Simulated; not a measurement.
**Two states of LaVSe2O**

```xyz
10
Lattice="3.8041 0.0000 0.0000 -0.0664 -8.4087 0.0000 0.0000 0.0000 21.6252" Properties=species:S:1:pos:R:3 pbc="T T T"
La    0.4538   -6.8665    9.3834
La    2.2335   -1.9547    9.8728
Se    1.9879   -6.7964   11.9978
Se    2.0063   -1.7948   13.1252
Se    2.0539   -4.5081    8.5000
Se    0.3028   -3.8083   10.9257
V     0.2679   -8.4035   12.6090
V     2.0553   -4.1140   12.5813
O     2.1937   -8.0559    8.6351
O     0.1353   -0.5720   10.6579
```

The numbers come from plane-wave PAW DFT: PBE, with U = 4.24 eV and J = 0.45 eV on V d (all-electron-ortho-atomic projectors), dipole correction along c, 420 eV, 5×2×1 (shifted by 0, 0.5, 0 steps) k points, fermi-dirac occupations (width 0.1 eV). Nothing was relaxed.

State A: V7 up, V8 down (collinear spin). State B: V7 up, V8 up (collinear spin).

Question: Compare the two self-consistent states.

Answer: State B is lower by 4.6 meV an atom at zero smearing. So small a gap isn't resolved on this mesh where a state is a metal.

```json
{"state": "A", "free energy (meV/atom)": "4.8", "largest moment in a small sphere (μB)": "2.36", "net moment (μB/cell)": "0.76", "gap on mesh (eV)": "metal", "pressure (GPa)": "0.8", "largest force (eV/Å)": "3.66"}
{"state": "B", "free energy (meV/atom)": "0.0", "largest moment in a small sphere (μB)": "2.37", "net moment (μB/cell)": "4.78", "gap on mesh (eV)": "metal", "pressure (GPa)": "0.8", "largest force (eV/Å)": "3.69"}
```

Origin: a slab in vacuum, so it need not be a known compound. Caveats: the exchange-correlation potential is rough where the density is thin; another magnetic order, which this cell may not hold, can open a gap; the k mesh is coarse if the cell is a metal; atoms or cell far from equilibrium; stress is the mean over slab and vacuum.

Run times: of two timed runs behind this (inputs of 10 atoms), the shorter took 99 s of wall time and the longer 1.9 min, on 4 threads (processor not recorded). The program was a development build.
